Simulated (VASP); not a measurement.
System: Fe3C (parent space group No. 62, strained and rattled), 16 atoms in the cell.

Method: VASP, PBE, plane waves, standard recommended PAW potentials.

Cutoff 520 eV; orbitals from an earlier step on the same cell; potentials Fe_pv C; PREC = Accurate; k-mesh 3×2×2 Γ-centred; Fermi–Dirac smearing of 0.15 eV; starting moments Fe1 4, Fe2 4, Fe3 4, Fe4 4, Fe5 4, Fe6 4, Fe7 4, Fe8 4, Fe9 4, Fe10 4, Fe11 4, Fe12 4 μB.

```xyz
16
Lattice="0.0047 -0.0158 4.5234 5.0877 -0.0700 0.0053 -0.0938 6.7844 -0.0237" Properties=species:S:1:pos:R:3:forces:R:3 pbc="T T T" pressure_GPa=-6.01
Fe    1.9333    1.1010    3.3419    0.2430    0.3164   -0.6433
Fe    4.0358    4.5414    0.9935   -0.4427   -0.0373    1.2958
Fe    4.5015    1.1314    2.4765   -0.5913   -0.0714    0.6685
Fe    1.4513    4.5822    0.2433    0.2973   -0.2313    0.1421
Fe    2.5455    6.7332    0.9446   -0.0905   -0.4263    0.6356
Fe    3.3110    5.7332    3.2856   -0.1644    0.0900   -0.6099
Fe    0.0894    2.3961    0.3046   -0.1626    0.3256   -0.4397
Fe    0.8627    3.3088    2.5639   -0.3405    0.3573    0.0319
Fe    0.7544    5.8292    2.4649    0.0715   -0.6342    0.2584
Fe    0.0336    6.7221    0.1855   -0.0401   -0.0094    0.2348
Fe    3.3619    3.2867    3.4267   -0.5951   -0.4393   -1.4058
Fe    2.6010    2.3502    1.0277    0.4226    0.6298    0.3543
C     1.0799    1.2254    1.4596    0.5559   -0.6084    0.5710
C     4.8004    4.4571    3.7923    1.1130    0.4796   -0.7095
C     3.7181    1.0799    4.3491   -0.3933    0.2825   -0.4835
C     2.3245    4.5310    2.0363    0.1172   -0.0235    0.0993
```

Forces are in eV/Å.

```json
{
  "Largest force": "1.589 eV/Å on Fe11",
  "Free energy TOTEN": "-135.3343 eV",
  "Net moment": "21.98 μB",
  "Valence electrons": "184",
  "Irreducible k-points": "8"
}
```

VASP prints the stress at a fixed plane-wave basis, so it holds the Pulay stress of this cutoff.

The k-mesh is coarse, so these values belong to this mesh and can lie far from the converged ones. One magnetic order was tried; another may lie lower.
